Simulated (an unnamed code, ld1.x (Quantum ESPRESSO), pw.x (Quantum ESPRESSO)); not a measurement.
# From atom to crystal: RRKJ potential for P (Z = 15)

P, norm-conserving RRKJ (Kleinman–Bylander form), made with ld1.x (Quantum ESPRESSO) 7.5 (PBE, scalar-relativistic). Core [Ne], reference 3s2 3p1 (charge +2). Waves: 3p (bound): rc 1.75 bohr; 3d channel at 0.25 Ry: rc 1.40 bohr; 3s (bound): rc 1.30 bohr. Local part: the s channel. Core correction: a·sin(br)/r model core inside 1.25 bohr. rho0 = 0.02.

Crystal test: fcc P in pw.x 7.5, no spin, 14³ k-points, Fermi–Dirac smearing 0.01 Ry, cutoffs 110/440 Ry. The reference is all-electron LAPW (unnamed code) with the same functional, mesh and smearing; V0 and B0 come from Birch–Murnaghan fits to the pressures at five volumes. Errors are pseudo minus all-electron; Δ is the rms difference of the E(V) curves that follow from these fits, minima aligned, over ±6 % about the mean V0. Mesh and smearing are coarse, so the numbers serve the comparison and aren't converged zero-temperature values; the lattice is a test structure that the element need not adopt.

```
V (Å³/atom)  P all-electron (GPa)  P pseudo (GPa)
     14.029                  3.66            3.51
     14.398                  1.11            0.96
     14.767                 -1.13           -1.28
     15.136                 -3.12           -3.27
     15.505                 -4.89           -5.05
```

All-electron: a0 = 3.878 Å (V0 = 14.58 Å³/atom), B0 = 88.9 GPa.

Pseudopotential: mean pressure error (GPa): -0.15; a0 (Å): 3.875; a0 error (%): -0.06; B0 error (%): +0.7; Δ (meV/atom): 0.5.

Question: At the middle volume, how do free energy and pressure move when the wave cutoff is lowered (ecutrho kept at four times it)?

Answer:

```csv
cutoff (Ry),shift of F (meV/atom),shift of P (GPa)
50,+26.9,-0.55
66,+17.9,-0.23
88,+3.6,-0.28
```

The run at the middle volume (104 k-points, 8 iterations) took about 40 s on one core of a shared host (Neoverse-N1, 64 threads, 124 GiB, load 60).
